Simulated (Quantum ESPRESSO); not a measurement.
# H on top sites of RuAl(110): a series in the coverage, part 8 of 10

What law, if any, do the results for H on top sites of RuAl(110) follow against the coverage?

Quantum ESPRESSO 7.5; plane-wave DFT, PBE, GBRV ultrasoft pseudopotentials.

So far. Step 8 (Self-consistent run, 0.1667 ML): Inside the slab this potential holds the local part of the pseudopotentials, which can be repulsive at the nuclei; only its value in the vacuum has a meaning of its own. Step 9 (Relaxing the ions, 0.75 ML): The relaxation lowers the energy by 18 meV an atom. On the free atoms the largest force ends at 0.025 eV/Å.

The structure was built from a prototype and need not be the compound's stable phase.

### Step 10. Self-consistent run, 0.75 ML

Input file m6.esm.in:

```
&control
  prefix = 'm6.esm'
  outdir = './out'
  pseudo_dir = './pseudo'
  calculation = 'scf'
  tprnfor = .true.
/
&system
  ibrav = 0
  nat = 27
  ntyp = 3
  ecutwfc = 40
  ecutrho = 200
  occupations = 'smearing'
  smearing = 'mv'
  degauss = 0.02
  assume_isolated = 'esm'
  esm_bc = 'bc1'
/
&electrons
  conv_thr = 1e-07
  mixing_beta = 0.25
  electron_maxstep = 160
  mixing_mode = 'local-TF'
  mixing_ndim = 12
/
ATOMIC_SPECIES
  Ru  101.0700  ru_pbe_v1.2.uspp.F.UPF
  Al  26.9815  al_pbe_v1.uspp.F.UPF
  H   1.0080  h_pbe_v1.4.uspp.F.UPF
CELL_PARAMETERS angstrom
  6.00796582800000 0.00000000000000 0.00000000000000
  0.00000000000000 8.49361459400000 0.00000000000000
  0.00000000000000 0.00000000000000 20.08508896083147
ATOMIC_POSITIONS crystal
  Ru  0.000000000000 0.500000000000 -0.145981463800
  Ru  0.500000000000 0.000000000000 -0.145981463800
  Ru  0.500000000000 0.500000000000 -0.145981463800
  Ru  0.000000000000 0.000000000000 -0.145981463800
  Al  0.250000000000 0.750000000000 -0.145981463800
  Al  0.750000000000 0.250000000000 -0.145981463800
  Al  0.750000000000 0.750000000000 -0.145981463800
  Al  0.250000000000 0.250000000000 -0.145981463800
  Ru  0.000000000000 0.750000000000 -0.040261063300
  Ru  0.500000000000 0.250000000000 -0.040261063300
  Ru  0.500000000000 0.750000000000 -0.040261063300
  Ru  0.000000000000 0.250000000000 -0.040261063300
  Al  0.250000000000 0.500000000000 -0.040261063300
  Al  0.750000000000 0.000000000000 -0.040261063300
  Al  0.750000000000 0.500000000000 -0.040261063300
  Al  0.250000000000 0.000000000000 -0.040261063300
  Ru  0.000000000000 0.500000000000 0.062668037600
  Ru  0.500000000000 0.000000000000 0.064670822900
  Ru  0.500000000000 0.500000000000 0.062190263700
  Ru  0.000000000000 0.000000000000 0.061472587000
  Al  0.252664453100 0.748957410000 0.069958226100
  Al  0.747335546900 0.251042590000 0.069958226100
  Al  0.747335546900 0.748957410000 0.069958226100
  Al  0.252664453100 0.251042590000 0.069958226100
  H   0.000000000000 0.500000000000 0.143365987700
  H   0.500000000000 0.000000000000 0.145981463800
  H   0.500000000000 0.500000000000 0.143079965000
K_POINTS automatic
  4 3 1 0 0 0
```

Started as:

```
$ OMP_NUM_THREADS=1 mpirun -n 16 pw.x -nk 1 -in m6.esm.in > m6.esm.out
```

Output:

```text
[banner, memory and clock lines left out]
Program PWSCF v.7.5 starts
[...]
Message from routine setup:
[...]
number of electrons       =       231.00
     number of Kohn-Sham states=          139
     kinetic-energy cutoff     =      40.0000  Ry
     charge density cutoff     =     200.0000  Ry
[...]
number of k points=     6  Marzari-Vanderbilt smearing, width (Ry)=  0.0200
[...]
Dense  grid:   330445 G-vectors     FFT dimensions: (  54,  75, 180)
[...]
negative rho (up, down):  9.373E-01 0.000E+00
     Starting wfcs are  207 randomized atomic wfcs
[...]
negative rho (up, down):  9.178E-01 0.000E+00
[...]
estimated scf accuracy    <      31.94372928 Ry
[...]
negative rho (up, down):  9.319E-01 0.000E+00
[...]
estimated scf accuracy    <      17.82311951 Ry
[...]
negative rho (up, down):  9.306E-01 0.000E+00
[...]
estimated scf accuracy    <       1.58229937 Ry
[...]
negative rho (up, down):  9.211E-01 0.000E+00
[...]
estimated scf accuracy    <       2.02721564 Ry
[...]
negative rho (up, down):  9.114E-01 0.000E+00
[...]
estimated scf accuracy    <       0.51871594 Ry
[...]
negative rho (up, down):  9.081E-01 0.000E+00
[...]
estimated scf accuracy    <       0.98207081 Ry
[...]
negative rho (up, down):  9.139E-01 0.000E+00
[...]
estimated scf accuracy    <       0.33194664 Ry
[...]
negative rho (up, down):  9.128E-01 0.000E+00
[...]
estimated scf accuracy    <       0.92527852 Ry
[...]
negative rho (up, down):  9.180E-01 0.000E+00
[...]
estimated scf accuracy    <       0.26500299 Ry
[...]
negative rho (up, down):  9.212E-01 0.000E+00
[...]
estimated scf accuracy    <       0.17202613 Ry
[...]
negative rho (up, down):  9.225E-01 0.000E+00
[...]
estimated scf accuracy    <       0.08388034 Ry
[...]
negative rho (up, down):  9.180E-01 0.000E+00
[...]
estimated scf accuracy    <       0.01630377 Ry
[...]
negative rho (up, down):  9.125E-01 0.000E+00
[...]
estimated scf accuracy    <       0.04826104 Ry
[...]
negative rho (up, down):  9.114E-01 0.000E+00
[...]
estimated scf accuracy    <       0.02857682 Ry
[...]
negative rho (up, down):  9.118E-01 0.000E+00
[...]
estimated scf accuracy    <       0.00296466 Ry
[...]
negative rho (up, down):  9.122E-01 0.000E+00
[...]
estimated scf accuracy    <       0.00515592 Ry
[...]
negative rho (up, down):  9.117E-01 0.000E+00
[...]
estimated scf accuracy    <       0.00532788 Ry
[...]
negative rho (up, down):  9.137E-01 0.000E+00
[...]
estimated scf accuracy    <       0.00235264 Ry
[...]
negative rho (up, down):  9.146E-01 0.000E+00
[...]
estimated scf accuracy    <       0.00723646 Ry
[...]
negative rho (up, down):  9.182E-01 0.000E+00
[...]
estimated scf accuracy    <       0.00764393 Ry
[...]
negative rho (up, down):  9.189E-01 0.000E+00
[...]
estimated scf accuracy    <       0.00095748 Ry
[...]
negative rho (up, down):  9.174E-01 0.000E+00
[...]
estimated scf accuracy    <       0.00013057 Ry
[...]
negative rho (up, down):  9.154E-01 0.000E+00
[...]
estimated scf accuracy    <       0.00011233 Ry
[...]
negative rho (up, down):  9.135E-01 0.000E+00
[...]
estimated scf accuracy    <       0.00008036 Ry
[...]
negative rho (up, down):  9.129E-01 0.000E+00
[...]
estimated scf accuracy    <       0.00005143 Ry
[...]
negative rho (up, down):  9.129E-01 0.000E+00
[...]
estimated scf accuracy    <       0.00002446 Ry
[...]
negative rho (up, down):  9.133E-01 0.000E+00
[...]
estimated scf accuracy    <       0.00000679 Ry
[...]
negative rho (up, down):  9.132E-01 0.000E+00
[...]
estimated scf accuracy    <       0.00000313 Ry
[...]
negative rho (up, down):  9.134E-01 0.000E+00
[...]
estimated scf accuracy    <       0.00000119 Ry
[...]
negative rho (up, down):  9.135E-01 0.000E+00
[...]
estimated scf accuracy    <       0.00000107 Ry
[...]
negative rho (up, down):  9.135E-01 0.000E+00
[...]
estimated scf accuracy    <       0.00000027 Ry
[...]
negative rho (up, down):  9.135E-01 0.000E+00
[...]
estimated scf accuracy    <       0.00000050 Ry
[...]
negative rho (up, down):  9.135E-01 0.000E+00
[...]
estimated scf accuracy    <       0.00000028 Ry
[...]
negative rho (up, down):  9.136E-01 0.000E+00
[...]
the Fermi energy is    -5.0334 ev
!    total energy              =   -2415.20123724 Ry
     estimated scf accuracy    <       0.00000008 Ry
     smearing contrib. (-TS)   =       0.00886454 Ry
     internal energy E=F+TS    =   -2415.21010178 Ry
[...]
one-electron contribution =   13621.14334464 Ry
     hartree contribution      =   -6860.64688654 Ry
     xc contribution           =    -365.22006695 Ry
     ewald contribution        =   -8810.48649294 Ry
     convergence has been achieved in  34 iterations
     negative rho (up, down):  9.136E-01 0.000E+00
[...]
Total force =     0.050223     Total SCF correction =     0.001642
[...]
```

The job ended after 4.7 min (16 MPI ranks of Arm Neoverse V1, shared host; peak memory 2.1 GiB; 75 min of CPU time).

This step gave:

| Property | Result |
| --- | --- |
| free energy | -32860.4869 eV |
| Fermi energy | -5.033 eV |
| vacuum line at the lower end of the cell, over the Fermi level | 4.748 eV |
| vacuum line at the upper end of the cell, over the Fermi level | 5.319 eV |

Inside the slab this potential holds the local part of the pseudopotentials, which can be repulsive at the nuclei; only its value in the vacuum has a meaning of its own.

(Continued in part 9 of 10.)

[Logs are printed without paths, hosts, clocks, repeated set-up lines and the standing remarks that a program may print on its own settings, such as how far it seeks lower states.]

[Hosts, paths, dates, database ids (printed as entryN), source tags and the programs' standing remarks are cut or masked in the printed files.]

[Maps of the electrostatic potential energy from the unnamed code leave out the sawtooth potential of an applied field or a dipole correction, so their vacuum need not be flat; planar profiles and work functions include it.]
